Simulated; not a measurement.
BeS in the h-MgO-type structure (it has left that coordination), relaxed with r2SCAN. Space group P6_3/mmc (No. 194), hexagonal; a = 3.462 Å, c = 6.992 Å in the conventional setting, 18.15 Å³ an atom. Be has 3 S at 2.00 Å; S has 3 Be at 2.00 Å.

```cif
data_structure
_symmetry_space_group_name_H-M 'P6_3/mmc'
_symmetry_Int_Tables_number 194
_cell_length_a 3.4622
_cell_length_b 3.4622
_cell_length_c 6.9924
_cell_angle_alpha 90.000
_cell_angle_beta 90.000
_cell_angle_gamma 120.000
_cell_volume 72.59
loop_
_atom_site_label
_atom_site_type_symbol
_atom_site_symmetry_multiplicity
_atom_site_Wyckoff_symbol
_atom_site_fract_x
_atom_site_fract_y
_atom_site_fract_z
_atom_site_occupancy
Be1 Be 2 c 0.33333 0.66667 0.25000 1
S1 S 2 d 0.66667 0.33333 0.25000 1
```

3 runs of a PAW code on this cell differ in the functional (and in the settings that go with it). Levels are in eV from each run's valence top; v1 is the last filled band, c1 the first empty one.

Run A, mean stress -0.4 GPa (compression positive):
```tsv
point	v2	v1	c1	c2
Γ	-0.70	-0.70	6.61	8.20
M	-1.40	-0.18	5.96	6.79
K	-0.55	-0.55	6.97	6.97
```

Run B, mean stress -0.5 GPa (compression positive):
```tsv
point	v2	v1	c1	c2
Γ	-0.69	-0.69	6.97	8.54
M	-1.41	-0.18	6.26	7.11
K	-0.55	-0.55	7.36	7.36
```

Run C, mean stress -2.9 GPa (compression positive):
```tsv
point	v2	v1	c1	c2
Γ	-0.69	-0.69	4.52	6.03
M	-1.35	-0.19	3.91	4.76
K	-0.55	-0.55	4.83	4.83
```

Question: Match the runs to LDA, PBE0, r2SCAN0.

Answer: A is PBE0, B is r2SCAN0, C is LDA. In order of the gap: LDA 3.64, PBE0 5.67, r2SCAN0 5.97 eV.

Spin-unpolarised throughout. Whether this structure exists isn't addressed.

The program warns that its thresholds are loose for a hybrid's stress.

The meshes of the hybrids are coarse, so their gaps aren't converged to the digits shown.

Wall times with 4 atoms in the input: LDA single point, 5.1 s; PBE band structure, 7.7 s; r2SCAN relaxation, 49 s; PBE relaxation, 1.8 min; PBE0 single point, 3.6 min; r2SCAN0 single point, 3.9 min. They ran on 2 threads of AMD EPYC (Zen 3). Launch command: `dft run input.yaml --threads 2 --pin off --max-ram 2211MiB --backend cpu --events-out ev --progress --plain --runs-dir out`. The times give a sense of scale, and aren't a controlled comparison. The hosts were shared with other jobs. The program was a development build.
